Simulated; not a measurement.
# LaNi2Si2 (ThCr2Si2 type): zero-pressure volume and bulk modulus with BLYP

An exercise on one series of results from a longer session: the logs are not shown, and one member is left open.

Computed with an electronic-structure code (DFT BLYP, scalar-relativistic, plane waves, PAW, unless a step's input says otherwise).

2 further runs of the same task are left out: 1 that didn't finish, 1 set aside as unsound or not needed. Runs told in other sessions of the task aren't counted.

### The system as given

It takes space group I4/mmm (No. 139, tetragonal). Conventional cell: a = 4.100 Å, b = 4.100 Å, c = 9.710 Å, α = 90.00°, β = 90.00°, γ = 90.00°. La (site symmetry 4/mmm) is surrounded by 10 Si at 3.17 to 3.57 Å and 8 Ni at 3.18 Å. Ni (site symmetry -4m2) is surrounded by 4 Si at 2.35 Å. Si (site symmetry 4mm) is surrounded by 4 Ni at 2.35 Å and 1 Si at 2.57 Å and 4 La at 3.17 Å.

Coordinates:

```
CELL_PARAMETERS angstrom
-2.05019 2.05019 4.85520
2.05019 -2.05019 4.85520
2.05019 2.05019 -4.85520
ATOMIC_POSITIONS crystal
La 0.00000 0.00000 0.00000
Ni 0.75000 0.25000 0.50000
Ni 0.25000 0.75000 0.50000
Si 0.36753 0.36753 0.00000
Si 0.63247 0.63247 0.00000
```

At PBE, an earlier run found 0.88 GPa for this cell of 16.326 Å³/atom (8×8×8 mesh), no gap, no moment left.

Set-up of the first run:

input.yaml

```yaml
crystal:
  lattice:
    - [-2.0501905341, 2.0501905341, 4.8551950021]
    - [2.0501905341, -2.0501905341, 4.8551950021]
    - [2.0501905341, 2.0501905341, -4.8551950021]
  atoms:
    - { symbol: La, position: [0.0, 0.0, 0.0] }
    - { symbol: Ni, position: [0.75, 0.25, 0.5], spin: 0.05 }
    - { symbol: Ni, position: [0.25, 0.75, 0.5], spin: -0.05 }
    - { symbol: Si, position: [0.3675333145, 0.3675333145, 0.0] }
    - { symbol: Si, position: [0.6324666855, 0.6324666855, 0.0] }
basis:
  ecutwfc: 420
  ecutrho_ratio: 4
kpoints:
  mp_grid: { grid: [8, 8, 8] }
hamiltonian:
  xc: blyp
scf:
  occupations: { method: gaussian, width: 0.05 }
output:
  forces: true
  stress: true
  eigenvalues: true
  populations: true
magnetization:
  spin_polarized: true
relax:
  f_tol: 0.02
  max_steps: 40
  cell: { stress_tol: 0.2, fix: [volume] }
checkpoint:
  read: start.run
  write: ck
  compress: false
  write_wavefunctions: false
  write_every: 100000
```

start.run holds the state of a PBE run on this cell.

Started as:

```sh
dft run input.yaml --threads 8 --pin off --max-ram 12288MiB --backend cpu --events-out ev --progress --plain --runs-dir out
```

Steps of the session up to this table: At the given cell; Stepping to 17.086 Å³/atom; Stepping to 17.351 Å³/atom; Volume × 0.98 of the new zero; Volume × 1.02 of the new zero; Volume × 0.96 of the new zero; Volume × 1.04 of the new zero.

One table of the session follows, with a row left open; its other results are not shown here.

It belongs to the step «Energy and pressure against volume». 

```
volume (Å³/atom)  energy (meV/atom)  pressure (GPa)
          16.657               9.47            4.43
          17.004               2.42            2.12
          17.351               0.00            0.13
          17.698                  ?               ?
          18.045               6.55           -3.01
```

Estimate the missing values for volume (Å³/atom) = 17.698.

Worked estimate for «energy (meV/atom)». A straight line through the neighbours (17.351, 0.00) and (18.045, 6.55) gives 0.00 + (6.55 − 0.00) × (17.698 − 17.351) / (18.045 − 17.351) = 3.27; a parabola fitted to 3 rows on both sides gives 1.38.

The run gave: energy (meV/atom): 1.55; pressure (GPa): -1.58. In «energy (meV/atom)» the line misses by +1.72 and the parabola by -0.17.

To keep in mind: Warnings in the runs' records: seeded moment not kept.

Wall-clock times with 5 atoms in the input, where recorded: BLYP fixed-volume relaxation (7 runs), 25 to 32 s each; PBE fixed-volume relaxation, 37 s. They ran on 8 threads of Arm Neoverse V1. The times give a sense of scale, and aren't a controlled comparison. The hosts were shared, and the program was a development build.
